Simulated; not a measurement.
Theory: DFT PBE, scalar-relativistic, plane waves, PAW. Several structures of Sb₃Br were relaxed, and the powder pattern of one of them was computed from 10° to 70° in 2θ (λ = 1.5406 Å; lines under 1 % are left out).

Cu Kα1 powder pattern (kinematic, no thermal factors).
2θ (°) (relative intensity): 18.56 (2), 26.36 (2), 32.43 (100), 37.62 (50), 42.27 (1), 54.26 (34), 64.65 (40), 67.91 (11)

**Question.** Which structure gives it?
A.

```cif
data_structure
_symmetry_space_group_name_H-M 'P6/mmm'
_symmetry_Int_Tables_number 191
_cell_length_a 10.0619
_cell_length_b 10.0619
_cell_length_c 5.9007
_cell_angle_alpha 90.000
_cell_angle_beta 90.000
_cell_angle_gamma 120.000
_cell_volume 517.36
loop_
_atom_site_label
_atom_site_type_symbol
_atom_site_symmetry_multiplicity
_atom_site_Wyckoff_symbol
_atom_site_fract_x
_atom_site_fract_y
_atom_site_fract_z
_atom_site_occupancy
Sb1 Sb 6 i 0.50000 0.00000 0.28000 1
Br1 Br 2 c 0.66667 0.33333 0.00000 1
```

B.

```cif
data_structure
_symmetry_space_group_name_H-M 'Pm-3m'
_symmetry_Int_Tables_number 221
_cell_length_a 4.7776
_cell_length_b 4.7776
_cell_length_c 4.7776
_cell_angle_alpha 90.000
_cell_angle_beta 90.000
_cell_angle_gamma 90.000
_cell_volume 109.05
loop_
_atom_site_label
_atom_site_type_symbol
_atom_site_symmetry_multiplicity
_atom_site_Wyckoff_symbol
_atom_site_fract_x
_atom_site_fract_y
_atom_site_fract_z
_atom_site_occupancy
Sb1 Sb 3 c 0.00000 0.50000 0.50000 1
Br1 Br 1 a 0.00000 0.00000 0.00000 1
```

C.

```cif
data_structure
_symmetry_space_group_name_H-M 'Fm-3m'
_symmetry_Int_Tables_number 225
_cell_length_a 7.5387
_cell_length_b 7.5387
_cell_length_c 7.5387
_cell_angle_alpha 90.000
_cell_angle_beta 90.000
_cell_angle_gamma 90.000
_cell_volume 428.45
loop_
_atom_site_label
_atom_site_type_symbol
_atom_site_symmetry_multiplicity
_atom_site_Wyckoff_symbol
_atom_site_fract_x
_atom_site_fract_y
_atom_site_fract_z
_atom_site_occupancy
Sb1 Sb 8 c 0.25000 0.75000 0.75000 1
Sb2 Sb 4 b 0.50000 0.00000 0.00000 1
Br1 Br 4 a 0.00000 0.00000 0.00000 1
```

**Answer.** B. Its strongest line, at 2θ = 32.43°, has d = λ/(2 sin θ) = 2.758 Å and is the (1 1 1) reflection of the conventional Pm-3m cell with a = 4.778 Å. The others have their strongest lines at 10.1° (A); 33.6° (C).

The cells needn't be stable.
